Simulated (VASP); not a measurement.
## Mg2Si: relaxation of the atoms with PBEsol

Slab: Mg2Si, a slab with vacuum.

```xyz
15
Lattice="4.4719 0.0000 0.0000 -2.2359 3.8728 0.0000 0.0000 0.0000 30.4307" Properties=species:S:1:pos:R:3 pbc="T T T"
Mg    0.0000    0.0000    7.0000
Mg    0.0000    2.5818    8.8256
Mg    2.2359    1.2909   10.6512
Mg    0.0000    0.0000   12.4769
Mg    0.0000    2.5818   14.3025
Mg    2.2359    1.2909   16.1281
Mg    0.0000    0.0000   17.9538
Mg    0.0000    2.5818   19.7794
Mg    2.2359    1.2909   21.6051
Mg    2.2359    3.8728   23.4307
Si    2.2359    1.2909    7.9128
Si    0.0000    2.5818   11.5641
Si    0.0000    0.0000   15.2153
Si    2.2359    1.2909   18.8666
Si    0.0000    2.5818   22.5178
```

The cell was built by a generator and needn't be a form met in nature.

| Quantity | Value |
| --- | --- |
| Program | VASP 6.6.1 |
| Task | relaxation of the atoms |
| Functional | PBEsol |
| Potentials or basis | VASP PAW PBE potentials, release 64 (Mg, Si) |
| Cutoff | 520 eV |
| k mesh | 7 × 7 × 1 |
| Occupations | gaussian, width 0.03 eV |
| Spin | no spin polarisation |
| Dipole correction | yes |
| Further INCAR settings | ALGO = Normal; EDIFF = 1e-06; IBRION = 2; EDIFFG = -0.01; NSW = 90 |

| Quantity | Value |
| --- | --- |
| Energy gained by relaxing | 8.3 meV/atom |
| Ionic steps | 15 |
| Largest force after relaxing | 0.009 eV/Å |
| Band gap on the k mesh | 0.40 eV, indirect (least direct gap 1.13 eV) |

Forces on the atoms (eV/Å):
```
Mg   0.000  0.000  0.009
Mg   0.000  0.000  0.007
Mg   0.000  0.000  0.005
Mg   0.000  0.000 -0.006
Mg   0.000  0.000 -0.001
Mg   0.000  0.000  0.001
Mg   0.000  0.000  0.006
Mg   0.000  0.000 -0.005
Mg   0.000  0.000 -0.007
Mg   0.000  0.000 -0.009
Si   0.000  0.000 -0.003
Si   0.000  0.000  0.005
Si   0.000  0.000  0.000
Si   0.000  0.000 -0.005
Si   0.000  0.000  0.003
```

The path:
| step | energy change (eV) | largest force (eV/Å) | pressure (GPa) |
| --- | --- | --- | --- |
| 1 | 0.0000 | 0.5503 | -0.53 |
| 2 | -0.0468 | 0.4373 | -0.51 |
| 3 | -0.1092 | 0.1639 | -0.44 |
| 4 | -0.1096 | 0.1727 | -0.43 |
| 5 | -0.1163 | 0.1094 | -0.41 |
| 6 | -0.1217 | 0.0757 | -0.35 |
| 7 | -0.1232 | 0.0311 | -0.33 |
| 8 | -0.1236 | 0.0298 | -0.32 |
| 9 | -0.1236 | 0.0299 | -0.32 |
| 10 | -0.1239 | 0.0143 | -0.32 |
| 11 | -0.1239 | 0.0254 | -0.31 |
| 12 | -0.1241 | 0.0194 | -0.30 |
| 13 | -0.1245 | 0.0237 | -0.28 |
| 14 | -0.1248 | 0.0155 | -0.27 |
| 15 | -0.1249 | 0.0086 | -0.26 |

Final structure:
```
Mg Si
1.0
     4.47187    0.00000    0.00000
    -2.23594    3.87275    0.00000
     0.00000    0.00000   30.43068
Mg Si
10 5
Direct
  0.00000 0.00000 0.23570
  0.33333 0.66667 0.29042
  0.66667 0.33333 0.34930
  0.00000 0.00000 0.40992
  0.33333 0.66667 0.46998
  0.66667 0.33333 0.53002
  0.00000 0.00000 0.59008
  0.33333 0.66667 0.65070
  0.66667 0.33333 0.70958
  0.00000 0.00000 0.76430
  0.66667 0.33333 0.25787
  0.33333 0.66667 0.37994
  0.00000 0.00000 0.50000
  0.66667 0.33333 0.62006
  0.33333 0.66667 0.74213
```

Levels at points of the mesh, in eV from the valence-band top:
```
           k point  band 16  band 17  band 18  band 19  band 20  band 21  band 22  band 23  band 24  band 25
(0.00, 0.00, 0.00)    -0.35    -0.17    -0.17     0.00     0.00     1.40     1.44     1.62     1.77     1.91
```

Wall time 10 min on 4 MPI ranks on Intel(R) Xeon(R) Platinum 8488C (Sapphire Rapids) (shared host), peak memory 0.77 GiB a rank.

Caveat: the PAW data sets were made with another functional, which shifts forces and pressure a little. Expect the measured gap to be larger: semilocal functionals such as PBEsol lack the derivative discontinuity.
